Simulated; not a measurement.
## NbIr from its elements: all-electron against pseudopotential results

```
Nb Ir
1.0
     2.87209    0.00000    0.00000
     0.00000    2.87209    0.00000
     0.00000    0.00000    3.89330
Nb Ir
1 1
Direct
  0.50000 0.50000 0.50000
  0.00000 0.00000 0.00000
```

The cell comes from a relaxation on PAW files under the same functional, begun from a database entry that needn't be the ground state.

All numbers are PBE results (scalar-relativistic) from the program, with a Γ-centred 14×14×11 k mesh, Fermi–Dirac smearing of 0.05 eV, no spin polarisation. Methods: LAPW: all electrons, basis error target 0.5 meV/atom; PAW: frozen-core files, cutoff 420 eV.

The elements are taken as Ir fcc, Nb bcc, each relaxed on PAW files under the same functional and computed by the same method as the compound; zero-point and thermal terms are left out.

Spin–orbit coupling is left out, which matters for the heavy atoms.

Task: Give the formation energy by each method, with the residual pressure at this cell and the LAPW gap.

Result: 

| method | ΔE(formation) (eV/atom) | P at this cell (GPa) | gap (eV) |
| --- | --- | --- | --- |
| LAPW | -0.535 | -0.01 | 0.00 |
| PAW | -0.535 | -0.01 | – |

Task: Give the LAPW value for one formula unit in kJ/mol.

Result: -0.535 eV/atom × 2 atoms × 96.485 kJ/(mol·eV) = -103.2 kJ/mol, at zero temperature and without zero-point motion.

Cost: of two timed runs behind this (inputs of 2 atoms), the shorter needed 4.8 s of wall time and the longer 53 s, on one thread of AMD EPYC 9R45 (Zen 5). Launch command: `dft run input.yaml --threads 1 --pin off --max-ram 2048MiB --backend cpu --events-out ev --progress --plain --runs-dir out`. The hosts were shared, and the program was a development build.
